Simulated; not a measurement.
An input:

```yaml
crystal:
  lattice:
    - [0.0, 1.7658874545, 1.7658874545]
    - [1.7658874545, 0.0, 1.7658874545]
    - [1.7658874545, 1.7658874545, 0.0]
  atoms:
    - { symbol: C, position: [0.5, 0.5, 0.5] }
    - { symbol: C, position: [0.75, 0.75, 0.75] }
hamiltonian:
  xc: lda
  pseudopotentials:
    kind: paw
    paw:
      C: "pseudopotentials/C.paw"
basis:
  ecutwfc: 420
  fft_grid_basis: typed
kpoints:
  mp_grid: { grid: [13, 13, 13], shift: [0, 0, 0] }
magnetization:
  spin_polarized: false
scf:
  occupations: { method: fermi_dirac, width: 0.05 }
  lower_state_search: "off"
output:
  stress: true
```

and its output:

```
Warning: the record states the generating functional pbe (its physics header spells it `PBE`), which answers neither for hamiltonian.xc's functional nor for the lda family's — results may be inconsistent (PPs are generated against a specific XC)
Engine: dft, aarch64-unknown-linux-gnu
Pseudopotentials: kind: paw
Pseudopotential: C, paw, valence charge 4, recommended cutoff 420 eV (normal) 
Functional definition: SPW92
  exchange = slater_x
  correlation = pw_c
Crystal: 2 atoms, lattice volume = 11.013 Å³
Basis set: ecut = 420 eV, 181 PW (Γ)
Bands: 8, of which v1, the nominal top of the filled ones, is band 4 counted from 1 (3 counted from 0)
Symmetry: 48 space group operations
Space group: Fd-3m (ITA 227), of the structure as read, at distance tolerance 2.2e-5 Å
k-points: 84 of 2197
Non-local potential: C, projectors of the file, l = 0: 2, l = 1: 2, l = 2: 1
PAW form: soft (Blöchl's): semilocal exchange-correlation on the pseudo side does not see the compensation charge
PAW frozen core: C, regenerated for the run's functional, and the local potential with it (the file was generated under x = pbe(κ = 0.804, μ = 0.2195149727645171), c = pbe(β = 0.06672455060314922))
PAW one-centre angular grid: C, 110 points (default); XC on 64 Gauss nodes
Initial density: superposition of atomic densities (neutral atoms: chi_scale 0, normalization atom), corrected by the library's trained network
Initial wavefunctions: pseudopotential atomic-orbital guess
Functional: x = slater, c = lda
SCF iter   1: F=—  HF=-485.985890 eV  |F-HF|=—  |Δ(HF+E_count)|=         —  Δρ=7.50e-3  dr2=2.31e-3  ethr=1.77e-3  ⟨swp⟩=4.6  Hψ=4317  notcnv=0
SCF iter   2: F=—  HF=-485.985366 eV  |F-HF|=—  |Δ(HF+E_count)|=   5.24e-4  Δρ=3.53e-3  dr2=5.01e-4  ethr=2.89e-5  ⟨swp⟩=1.0  Hψ=1344  notcnv=0
SCF iter   3: F=—  HF=-485.985231 eV  |F-HF|=—  |Δ(HF+E_count)|=   1.36e-4  Δρ=9.73e-5  dr2=7.83e-7  ethr=6.26e-6  ⟨swp⟩=1.0  Hψ=672  notcnv=0
SCF iter   4: F=—  HF=-485.985230 eV  |F-HF|=—  |Δ(HF+E_count)|=   8.97e-7  Δρ=3.17e-5  dr2=6.54e-8  ethr=9.79e-9  ⟨swp⟩=2.7  Hψ=988  notcnv=0
iter 5 did not close the SCF: its close was put off for the readings that it lacked (scf_convergence_deferred on its scf_iter line)
SCF iter   5: F=-485.985230 eV  HF=-485.985230 eV  |F-HF|=4.29e-9  |Δ(HF+E_count)|=   9.24e-9  Δρ=8.90e-6  dr2=7.32e-9  ethr=8.18e-10  ⟨swp⟩=2.0  Hψ=1008  notcnv=0
SCF iter   6: F=-485.985230 eV  HF=-485.985230 eV  |F-HF|=6.54e-12  |Δ(HF+E_count)|=   3.12e-9  Δρ=7.81e-7  dr2=1.90e-11  ethr=9.15e-11  ⟨swp⟩=1.0  Hψ=2036  notcnv=0
SCF 1 converged in 6 iterations: F = -485.985230 eV  dr2 = 1.90e-11
SCF converged after 6 iterations
Free energy (F): -485.985230 eV
Harris-Foulkes:  -485.985230 eV  (|F-HF|=6.54e-12)
Internal energy: -485.985230 eV  (E = F + TS)
E sigma→0 (E₀):  -485.985230 eV
Fermi energy:    15.671459 eV
--- Per-component energies (eV) ---
  E_band       = 36.059079
  E_kinetic    = 186.501456
  E_local      = -122.222464  (includes V_loc(G=0)·N_el)
  E_nonlocal   = 55.776165
  E_hartree    = 26.159672
  E_xc         = -97.210949
  E_vxc        = -121.032226  (∫ρ·V_xc dr)
  E_paw        = -183.708560  (= ΣΔE_a)
  E_vpaw       = -15.283191  (= ΣTr[D̂ρ^β])
  E_aug_tail   = 0.000017  (compensation charges beyond the density's cutoff)
  E_ewald      = -351.406232
  E_core_change = 0.125665  (= ΣΔE_core)
  E_smearing   = -0.000000  (= −TS)
  E_closure    = -0.000000  (closes the sum)
  Σ components = -485.985230   (vs F -485.985230, Δ=0.00e0)
--- Stress (GPa, compression-positive) ---
       -0.022530      -0.000000      -0.000000
       -0.000000      -0.022530      -0.000000
        0.000000       0.000000      -0.022530
  P = ⅓ Tr σ = -0.0225 GPa (-0.225 kbar)
```

Timing: the run behind this (2 atoms in its input) took 0.43 s of wall time on 2 threads (processor not recorded). The program was a development build.
